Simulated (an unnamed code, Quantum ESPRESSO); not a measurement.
# LiH (Fm-3m): phonons by linear response

How does LiH (Fm-3m) vibrate, and is this structure a minimum?

Method: DFT LDA, scalar-relativistic, plane waves, PseudoDojo norm-conserving pseudopotentials, in Quantum ESPRESSO 7.5.

The database entry behind the starting cell differs from later determinations by our own check (the deuteride, about 0.2 % short), so it need not match the best structure at ambient conditions.

### Step 1. Set-up

Symmetry: Fm-3m, No. 225, cubic system. Conventional cell: a = 4.074 Å, b = 4.074 Å, c = 4.074 Å, α = 90.00°, β = 90.00°, γ = 90.00°. Nearest to Li lie 6 H at 2.04 Å. H has 6 Li at 2.04 Å nearest. Farther neighbours are not listed.

Structure file:

```cif
data_structure
_symmetry_space_group_name_H-M 'P 1'
_symmetry_Int_Tables_number 1
_cell_length_a 2.8804
_cell_length_b 2.8804
_cell_length_c 2.8804
_cell_angle_alpha 60.000
_cell_angle_beta 60.000
_cell_angle_gamma 60.000
_cell_volume 16.90
loop_
_atom_site_label
_atom_site_type_symbol
_atom_site_fract_x
_atom_site_fract_y
_atom_site_fract_z
_atom_site_occupancy
Li1 Li 0.00000 0.00000 0.00000 1
H2 H 0.50000 0.50000 0.50000 1
```

### Step 2. A first look

Before anything dear is run, a loose run with smearing shows whether this is a metal and how far the cell is from rest.

The input, probe.in:

```
&control
   calculation = 'scf'
   prefix = 'x'
   outdir = './tmp'
   pseudo_dir = './pseudo'
   tprnfor = .true.
   tstress = .true.
   verbosity = 'high'
/
&system
   ibrav = 2
   celldm(1) = 7.69779937
   nat = 2
   ntyp = 2
   ecutwfc = 74.0
   occupations = 'smearing'
   smearing = 'gaussian'
   degauss = 0.01
/
&electrons
   conv_thr = 1.0d-07
   mixing_beta = 0.7
   electron_maxstep = 100
/
ATOMIC_SPECIES
 Li      6.9400  Li.upf
 H       1.0080  H.upf
ATOMIC_POSITIONS crystal
 Li     0.000000000   0.000000000   0.000000000
 H      0.500000000   0.500000000   0.500000000
K_POINTS automatic
 8 8 8 0 0 0
```

Launch:

```sh
> OMP_NUM_THREADS=1 mpirun -n 4 pw.x -nk 4 -in probe.in > probe.out
```

The log of the run:

```text
[banners, grids, parts of the stress and lines that vanish by symmetry left out]
Program PWSCF v.7.5
     bravais-lattice index     =            2
     lattice parameter (alat)  =       7.6978  a.u.
[...]
kinetic-energy cutoff     =      74.0000  Ry
     charge density cutoff     =     296.0000  Ry
     scf convergence threshold =      1.0E-07
[...]
Exchange-correlation= SLA  PW   NOGX NOGC
                           (   1   4   0   0   0   0   0)
[...]
48 Sym. Ops., with inversion, found
[...]
(     0          1          0      )
                  (     0          0          1      )
[...]
(  0.0000000  1.0000000  0.0000000 )
                  (  0.0000000  0.0000000  1.0000000 )
[...]
(     1          0         -1      )
                  (     0          0         -1      )
[...]
(  0.0000000 -1.0000000  0.0000000 )
[...]
(     0          1         -1      )
                  (     0          1          0      )
[...]
( -1.0000000  0.0000000  0.0000000 )
                  (  0.0000000  1.0000000  0.0000000 )
[...]
number of k points=    29  Gaussian smearing, width (Ry)=  0.0100
[...]
End of self-consistent calculation
[...]
the Fermi energy is     1.4758 ev
!    total energy              =     -15.44805757 Ry
[...]
convergence has been achieved in   4 iterations
[...]
atom    1 type  1   force =     0.00000000    0.00000000    0.00000000
     atom    2 type  2   force =    -0.00000000   -0.00000000    0.00000000
[...]
Total force =     0.000000     Total SCF correction =     0.000000
[...]
total   stress  (Ry/bohr**3)                   (kbar)     P=      -41.00
[...]
XML data file, charge density, pseudopotentials, collected wavefunctions

   JOB DONE.
```

Elapsed: 1.1 s, on 4 MPI ranks of Arm Neoverse V2, shared host; 3.9 s of CPU time.

This step gave:

| Quantity | Value |
| --- | --- |
| volume per atom | 8.449 Å³ |
| pressure | -4.1 GPa |
| gap on the k-mesh | 2.660 eV |

A gap of 2.7 eV opens on this mesh, so the crystal is taken as an insulator; the start stands at -4.1 GPa.

### Step 3. Relaxation

The harmonic expansion starts where the forces on the atoms vanish, and stress shifts the frequencies, so cell and atoms are relaxed with tight thresholds.

The input, relax.in:

```
&control
   calculation = 'vc-relax'
   prefix = 'x'
   outdir = './tmp'
   pseudo_dir = './pseudo'
   tprnfor = .true.
   tstress = .true.
   forc_conv_thr = 2.0d-05
   etot_conv_thr = 1.0d-07
   nstep = 40
/
&system
   ibrav = 2
   celldm(1) = 7.69779937
   nat = 2
   ntyp = 2
   ecutwfc = 74.0
   occupations = 'fixed'
   nbnd = 4
/
&electrons
   conv_thr = 1.0d-11
   mixing_beta = 0.7
   electron_maxstep = 100
/
&ions
/
&cell
   press_conv_thr = 0.2
/
ATOMIC_SPECIES
 Li      6.9400  Li.upf
 H       1.0080  H.upf
ATOMIC_POSITIONS crystal
 Li     0.000000000   0.000000000   0.000000000
 H      0.500000000   0.500000000   0.500000000
K_POINTS automatic
 10 10 10 0 0 0
```

Launch:

```sh
> OMP_NUM_THREADS=1 mpirun -n 4 pw.x -nk 4 -in relax.in > relax.out
```

The log of the run:

```text
[banners, grids, parts of the stress and lines that vanish by symmetry left out]
[banner, memory and clock lines left out]
Program PWSCF v.7.5

[...]
kinetic-energy cutoff     =      74.0000  Ry
     charge density cutoff     =     296.0000  Ry
     scf convergence threshold =      1.0E-11
[...]
energy convergence thresh.=      1.0E-07
     force convergence thresh. =      2.0E-05
     press convergence thresh. =      2.0E-01
     Exchange-correlation= SLA  PW   NOGX NOGC
                           (   1   4   0   0   0   0   0)
[...]
48 Sym. Ops., with inversion, found
[...]
number of k points=    47
[...]
End of self-consistent calculation
[...]
highest occupied, lowest unoccupied level (ev):     0.3798    3.0396
!    total energy              =     -15.44806684 Ry
[...]
convergence has been achieved in   7 iterations
[...]
atom    1 type  1   force =    -0.00000000   -0.00000000    0.00000000
     atom    2 type  2   force =     0.00000000    0.00000000   -0.00000000
     Total force =     0.000000     Total SCF correction =     0.000000
[...]
total   stress  (Ry/bohr**3)                   (kbar)     P=      -41.11
[...]
number of bfgs steps    =   0
[...]
CELL_PARAMETERS (alat=  7.69779937)
[...]
ATOMIC_POSITIONS (crystal)
Li               0.0000000000        0.0000000000       -0.0000000000
H                0.5000000000        0.5000000000        0.5000000000
[...]
New effective cutoffs (rho, wfc):  299.31   75.04
[...]
End of self-consistent calculation
[...]
highest occupied, lowest unoccupied level (ev):     0.4865    3.1285
!    total energy              =     -15.44868381 Ry
[...]
convergence has been achieved in   4 iterations
[...]
atom    1 type  1   force =    -0.00000000   -0.00000000    0.00000000
     atom    2 type  2   force =     0.00000000    0.00000000    0.00000000
     Total force =     0.000000     Total SCF correction =     0.000000
[...]
total   stress  (Ry/bohr**3)                   (kbar)     P=      -35.27
[...]
number of bfgs steps    =   1
[...]
WARNING: bfgs curvature condition failed, Theta= 0.946
[...]
CELL_PARAMETERS (alat=  7.69779937)
[...]
ATOMIC_POSITIONS (crystal)
Li               0.0000000000       -0.0000000000       -0.0000000000
H                0.5000000000        0.5000000000        0.5000000000
[...]
New effective cutoffs (rho, wfc):  305.73   76.65
[...]
End of self-consistent calculation
[...]
highest occupied, lowest unoccupied level (ev):     0.6525    3.2662
!    total energy              =     -15.44941015 Ry
[...]
convergence has been achieved in   5 iterations
[...]
atom    1 type  1   force =    -0.00000000   -0.00000000    0.00000000
     atom    2 type  2   force =    -0.00000000    0.00000000   -0.00000000
     Total force =     0.000000     Total SCF correction =     0.000000
[...]
total   stress  (Ry/bohr**3)                   (kbar)     P=      -25.59
[...]
number of bfgs steps    =   2
[...]
CELL_PARAMETERS (alat=  7.69779937)
[...]
ATOMIC_POSITIONS (crystal)
[...]
New effective cutoffs (rho, wfc):  315.75   79.17
[...]
End of self-consistent calculation
[...]
Total force =     0.000000     Total SCF correction =     0.000000
[...]
total   stress  (Ry/bohr**3)                   (kbar)     P=       -8.72
[...]
number of bfgs steps    =   3
[...]
CELL_PARAMETERS (alat=  7.69779937)
[...]
ATOMIC_POSITIONS (crystal)
[...]
New effective cutoffs (rho, wfc):  320.87   80.45
[...]
End of self-consistent calculation
[...]
highest occupied, lowest unoccupied level (ev):     1.0517    3.5938
!    total energy              =     -15.45008388 Ry
[...]
convergence has been achieved in   5 iterations
[...]
atom    1 type  1   force =    -0.00000000    0.00000000   -0.00000000
     atom    2 type  2   force =     0.00000000   -0.00000000    0.00000000
     Total force =     0.000000     Total SCF correction =     0.000000
[...]
total   stress  (Ry/bohr**3)                   (kbar)     P=        0.77
[...]
number of bfgs steps    =   4
[...]
CELL_PARAMETERS (alat=  7.69779937)
[...]
ATOMIC_POSITIONS (crystal)
[...]
New effective cutoffs (rho, wfc):  320.45   80.34
[...]
End of self-consistent calculation
[...]
highest occupied, lowest unoccupied level (ev):     1.0407    3.5849
!    total energy              =     -15.45008437 Ry
[...]
convergence has been achieved in   4 iterations
[...]
atom    1 type  1   force =     0.00000000   -0.00000000    0.00000000
     atom    2 type  2   force =     0.00000000   -0.00000000    0.00000000
     Total force =     0.000000     Total SCF correction =     0.000000
[...]
total   stress  (Ry/bohr**3)                   (kbar)     P=       -0.02
[...]
number of bfgs steps    =   5
[...]
small trust_radius: resetting bfgs history
[...]
CELL_PARAMETERS (alat=  7.69779937)
[...]
ATOMIC_POSITIONS (crystal)
[...]
New effective cutoffs (rho, wfc):  320.46   80.35
[...]
End of self-consistent calculation
[...]
highest occupied, lowest unoccupied level (ev):     1.0407    3.5849
!    total energy              =     -15.45008437 Ry
[...]
convergence has been achieved in   1 iterations
[...]
atom    1 type  1   force =     0.00000000    0.00000000   -0.00000000
     atom    2 type  2   force =     0.00000000    0.00000000    0.00000000
     Total force =     0.000000     Total SCF correction =     0.000000
[...]
total   stress  (Ry/bohr**3)                   (kbar)     P=       -0.02
[...]
bfgs converged in   7 scf cycles and   6 bfgs steps
[...]
End of BFGS Geometry Optimization
     Final enthalpy           =     -15.4500843746 Ry
     File ./tmp/x.bfgs deleted, as requested
[...]
CELL_PARAMETERS (alat=  7.69779937)
[...]
ATOMIC_POSITIONS (crystal)
Li               0.0000000000       -0.0000000000       -0.0000000000
H                0.5000000000        0.5000000000        0.5000000000
[...]
Final scf calculation at the relaxed structure.
[...]
kinetic-energy cutoff     =      74.0000  Ry
     charge density cutoff     =     296.0000  Ry
     scf convergence threshold =      1.0E-13
[...]
press convergence thresh. =      2.0E-01
     Exchange-correlation= SLA  PW   NOGX NOGC
                           (   1   4   0   0   0   0   0)
[...]
48 Sym. Ops., with inversion, found
[...]
number of k points=    47
[...]
End of self-consistent calculation
[...]
highest occupied, lowest unoccupied level (ev):     1.0407    3.5849
!    total energy              =     -15.45007001 Ry
[...]
convergence has been achieved in   8 iterations
[...]
atom    1 type  1   force =    -0.00000000   -0.00000000   -0.00000000
     atom    2 type  2   force =     0.00000000    0.00000000    0.00000000
     Total force =     0.000000     Total SCF correction =     0.000000
[...]
total   stress  (Ry/bohr**3)                   (kbar)     P=       -0.41
[...]
XML data file, charge density, pseudopotentials, collected wavefunctions
```

It took 4.3 s on 4 MPI ranks; 17 s of CPU time.

Relaxation path:

```tsv
step	energy less that of the first step (eV)	largest force (eV/Å)	pressure (GPa)	volume (Å³)
1	0.0000	0.0000	-4.11	16.90
2	-0.0084	0.0000	-3.53	16.55
3	-0.0183	0.0000	-2.56	16.03
4	-0.0265	0.0000	-0.87	15.27
5	-0.0274	0.0000	0.08	14.91
6	-0.0274	0.0000	0.00	14.94
7	-0.0274	0.0000	0.00	14.94
8	-0.0273	0.0000	-0.04	14.94
```

```tsv
conventional cell, symmetrised	before	after	change
a (Å)	4.074	3.909	-4.0 %
b (Å)	4.074	3.909	-4.0 %
c (Å)	4.074	3.909	-4.0 %
volume (Å³/atom)	8.45	7.47	-11.6 %
```

The relaxed structure:

```
CELL_PARAMETERS angstrom
-1.95465 0.00000 1.95465
0.00000 1.95465 1.95465
-1.95465 1.95465 0.00000
ATOMIC_POSITIONS crystal
Li 0.00000 0.00000 0.00000
H 0.50000 0.50000 0.50000
```

The last row of the table of steps is pw.x's closing run on a basis chosen anew for the final cell, so its energy can jump.

Read from the output:

```
volume per atom   : 7.468 Å³
pressure          : -0.04100 GPa
gap on the k-mesh : 2.544 eV
```

The volume changes by -11.6 % from the cell with which this run began.

### Step 4. Ground state

The response is built on this ground state, so it is converged far tighter than an energy would need. With a gap, occupations are fixed, which also allows the response to an electric field.

The input, scf.in:

```
&control
   calculation = 'scf'
   prefix = 'x'
   outdir = './tmp'
   pseudo_dir = './pseudo'
   tprnfor = .true.
   tstress = .true.
/
&system
   ibrav = 2
   celldm(1) = 7.38749828
   nat = 2
   ntyp = 2
   ecutwfc = 74.0
   occupations = 'fixed'
   nbnd = 4
/
&electrons
   conv_thr = 1.0d-12
   mixing_beta = 0.7
   electron_maxstep = 100
/
ATOMIC_SPECIES
 Li      6.9400  Li.upf
 H       1.0080  H.upf
ATOMIC_POSITIONS crystal
 Li     0.000000000   0.000000000   0.000000000
 H      0.500000000   0.500000000   0.500000000
K_POINTS automatic
 12 12 12 0 0 0
```

Launch:

```sh
> OMP_NUM_THREADS=1 mpirun -n 4 pw.x -nk 4 -in scf.in > scf.out
```

The log of the run:

```text
[banners, grids, parts of the stress and lines that vanish by symmetry left out]
[banner, memory and clock lines left out]
Program PWSCF v.7.5

[...]
kinetic-energy cutoff     =      74.0000  Ry
     charge density cutoff     =     296.0000  Ry
     scf convergence threshold =      1.0E-12
[...]
Exchange-correlation= SLA  PW   NOGX NOGC
                           (   1   4   0   0   0   0   0)
[...]
48 Sym. Ops., with inversion, found
[...]
number of k points=    72
[...]
End of self-consistent calculation
[...]
highest occupied, lowest unoccupied level (ev):     1.0406    3.5849
!    total energy              =     -15.45007258 Ry
[...]
convergence has been achieved in   8 iterations
[...]
atom    1 type  1   force =     0.00000000    0.00000000    0.00000000
     atom    2 type  2   force =     0.00000000    0.00000000    0.00000000
     Total force =     0.000000     Total SCF correction =     0.000000
[...]
total   stress  (Ry/bohr**3)                   (kbar)     P=       -0.43
[...]
XML data file, charge density, pseudopotentials, collected wavefunctions
```

It took 1.6 s on 4 MPI ranks.

Read from the output:

```
pressure : -0.04300 GPa
```

The cell stands at -0.043 GPa, close enough for phonons.

(Part 1 of 5 ends here.)

[Host names and launcher messages were left out of these logs when they were recorded.]

[Logs are printed without paths, hosts, clocks, repeated set-up lines and the standing remarks that a program may print on its own settings, such as how far it seeks lower states.]

[Hosts, paths, dates, database ids (printed as entryN), source tags and the programs' standing remarks are cut or masked in the printed files.]
